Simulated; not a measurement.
Input

```yaml
crystal:
  lattice:
    - [2.6443812518, 0.0, 0.0]
    - [0.0, 2.6443812518, 0.0]
    - [0.0, 0.0, 2.6443812518]
  atoms:
    - { symbol: Pd, position: [0.0, 0.0, 0.0] }
hamiltonian:
  xc: rpbe
  pseudopotentials:
    kind: paw
    paw:
      Pd: "pseudopotentials/Pd.paw"
basis:
  ecutwfc: 420
  fft_grid_basis: typed
kpoints:
  mp_grid: { grid: [19, 19, 19], shift: [0, 0, 0] }
magnetization:
  spin_polarized: false
scf:
  occupations: { method: fermi_dirac, width: 0.1 }
```

Terminal output

```
Engine: dft, x86_64-unknown-linux-gnu
Pseudopotentials: kind: paw
Pseudopotential: Pd, paw, valence charge 18, recommended cutoff 420 eV (normal) 
Functional definition: RPBE
  parameter kappa = 0.804
  parameter beta = 0.06672455060314922
  exchange = rpbe_x(kappa = kappa, mu = beta*pi^2/3)
  correlation = pbe_c(beta = beta)
Crystal: 1 atoms, lattice volume = 18.492 Å³
Basis set: ecut = 420 eV, 365 PW (Γ)
Bands: 13, of which v1, the nominal top of the filled ones, is band 9 counted from 1 (8 counted from 0)
Symmetry: 48 space group operations
Space group: Pm-3m (ITA 221), of the structure as read, at distance tolerance 2.6e-5 Å
k-points: 220 of 6859
Non-local potential: Pd, projectors of the file, l = 0: 2, l = 1: 2, l = 2: 2, l = 3: 1
PAW form: soft (Blöchl's): semilocal exchange-correlation on the pseudo side does not see the compensation charge
PAW frozen core: Pd, regenerated for the run's functional, and the local potential with it (the file was generated under x = pbe(κ = 0.804, μ = 0.2195149727645171), c = pbe(β = 0.06672455060314922))
PAW one-centre angular grid: Pd, 590 points (default); XC on 64 Gauss nodes
Initial density: superposition of atomic densities (neutral atoms: chi_scale 0, normalization atom), corrected by the library's trained network
Initial wavefunctions: pseudopotential atomic-orbital guess
Functional: x = rpbe, c = pbe(β = 0.06672455060314922)
SCF iter   1: F=—  HF=-6980.131122 eV  |F-HF|=—  |Δ(HF+E_count)|=         —  Δρ=1.02e-2  dr2=1.51e-2  ethr=1.77e-3  ⟨swp⟩=5.0  Hψ=16335  notcnv=0
SCF iter   2: F=—  HF=-6980.127705 eV  |F-HF|=—  |Δ(HF+E_count)|=   3.42e-3  Δρ=3.51e-3  dr2=9.32e-4  ethr=8.40e-5  ⟨swp⟩=1.0  Hψ=4620  notcnv=0
SCF iter   3: F=—  HF=-6980.127645 eV  |F-HF|=—  |Δ(HF+E_count)|=   6.05e-5  Δρ=1.05e-3  dr2=8.10e-5  ethr=5.18e-6  ⟨swp⟩=1.1  Hψ=2885  notcnv=0
SCF iter   4: F=—  HF=-6980.127665 eV  |F-HF|=—  |Δ(HF+E_count)|=   2.02e-5  Δρ=1.05e-4  dr2=1.43e-6  ethr=4.50e-7  ⟨swp⟩=2.3  Hψ=3840  notcnv=0
iter 5 did not close the SCF: its close was put off for the readings that it lacked (scf_convergence_deferred on its scf_iter line)
SCF iter   5: F=-6980.127666 eV  HF=-6980.127666 eV  |F-HF|=2.04e-9  |Δ(HF+E_count)|=   8.82e-7  Δρ=9.75e-6  dr2=9.57e-9  ethr=7.97e-9  ⟨swp⟩=2.2  Hψ=4274  notcnv=0
SCF iter   6: F=-6980.127666 eV  HF=-6980.127666 eV  |F-HF|=8.31e-10  |Δ(HF+E_count)|=   4.14e-9  Δρ=2.61e-6  dr2=1.09e-9  ethr=5.32e-11  ⟨swp⟩=1.0  Hψ=8718  notcnv=0
SCF 1 converged in 6 iterations: F = -6980.127666 eV  dr2 = 1.09e-9
SCF converged after 6 iterations
Free energy (F): -6980.127666 eV
Harris-Foulkes:  -6980.127666 eV  (|F-HF|=8.31e-10)
Internal energy: -6980.080031 eV  (E = F + TS)
E sigma→0 (E₀):  -6980.103848 eV
Entropy (-TS):   -0.047635 eV (-47.635 meV/atom)
Fermi energy:    14.838694 eV
--- Per-component energies (eV) ---
  E_band       = -219.315483
  E_kinetic    = 513.858438
  E_local      = -2152.933056  (includes V_loc(G=0)·N_el)
  E_nonlocal   = 217.087550
  E_hartree    = 871.525969
  E_xc         = -167.980244
  E_vxc        = -210.220082  (∫ρ·V_xc dr)
  E_paw        = -3758.606272  (= ΣΔE_a)
  E_vpaw       = -330.158539  (= ΣTr[D̂ρ^β])
  E_aug_tail   = 0.000164  (compensation charges beyond the density's cutoff)
  E_ewald      = -2502.923738
  E_core_change = -0.108841  (= ΣΔE_core)
  E_smearing   = -0.047635  (= −TS)
  E_closure    = -0.000000  (closes the sum)
  Σ components = -6980.127666   (vs F -6980.127666, Δ=0.00e0)
```

Launched by

```sh
dft run input.yaml --threads 2 --pin off --max-ram 5120MiB --backend cpu --events-out ev --progress --plain --runs-dir out
```

On 2 threads of Intel(R) Xeon(R) Platinum 8259CL CPU @ 2.50GHz (Skylake/Cascade Lake) (shared host) this took about 2.2 s of wall time and 4 s of CPU time.
